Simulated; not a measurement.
Computed with DFT PBE, scalar-relativistic, plane waves, PAW. All cells share a 420 eV cutoff and Γ-centred k meshes spaced about 0.3 Å⁻¹ or finer (0.25 for metals, 2π included). No spin polarisation.

Relaxed forms of MgNb2O5:

Cell 1. Space group Cmcm (No. 63), orthorhombic, a = 4.085 Å, b = 9.548 Å, c = 10.281 Å. Mg is surrounded by 2 O at 2.00 Å, 4 O at 2.16–2.17 Å and 6 Nb at 3.19 Å; Nb has 6 O at 1.99–2.17 Å, 2 Nb at 2.98 Å, 3 Mg at 3.19 Å and 1 Nb at 3.19 Å; O on a site of symmetry m has 2 Nb at 1.99–2.02 Å and 1 Mg at 2.00 Å; O on a second site of symmetry m has 3 Nb at 2.06–2.17 Å and 1 Mg at 2.17 Å; 1 more site not described.

Cell 2. Space group C2/m (No. 12), monoclinic, a = 7.652 Å, b = 3.083 Å, c = 7.405 Å, β = 101.3°. Around Mg lie 4 O at 2.11 Å, 2 O at 2.69 Å and 2 Nb at 2.96 Å; Nb has 2 O at 2.01 Å, 6 O at 2.19–2.27 Å, 1 Nb at 2.58 Å and 1 Mg at 2.96 Å; around O on a site of symmetry m lie 4 Nb at 2.19–2.27 Å, 4 O at 2.42–2.53 Å, 1 Mg at 2.69 Å and 4 O at 2.73–2.83 Å; O on a second site of symmetry m has 2 Mg at 2.11 Å, 2 Nb at 2.23 Å, 2 O at 2.53–2.61 Å and 3 O at 2.83–2.88 Å; 1 more site not described.

Question: How do gap and energy differ between these forms?

Answer: Gaps on the mesh: 0.78 eV for cell 2, none for cell 1. Lowest in energy is cell 1; cell 2 lies 264 meV/atom higher. The widest gap doesn't belong to the lowest form. Counting O atoms around Mg and Nb (those within 1.25 times the shortest such distance or 1.15 times the sum of covalent radii, 1.27 where that leaves under three; a plus sign parts nearer from farther groups): cell 1 (Cmcm, 12.5 Å³/atom) has Mg 6, Nb 6; cell 2 (C2/m, 10.7 Å³/atom) has Mg 4, Nb 2+6.

Gaps are read on each cell's k mesh and can be smaller between its points; Kohn–Sham gaps at this level usually fall short of measured ones, and a small gap can close altogether. Cells relaxed within their symmetry can be saddle points. Some candidate types were left out of the draw beforehand, so a known form may be missing.

Time and hardware: of two of the runs behind this (PBE cell relaxation; inputs of 8 to 16 atoms), the shorter needed 3 min of wall time and the longer 4.1 min, on one thread of Intel Xeon Platinum 8259CL (Skylake/Cascade Lake). Launch command: `dft run input.yaml --threads 1 --pin off --max-ram 2560MiB --backend cpu --events-out ev --progress --plain --runs-dir out`. The hosts were shared, and the program was a development build.
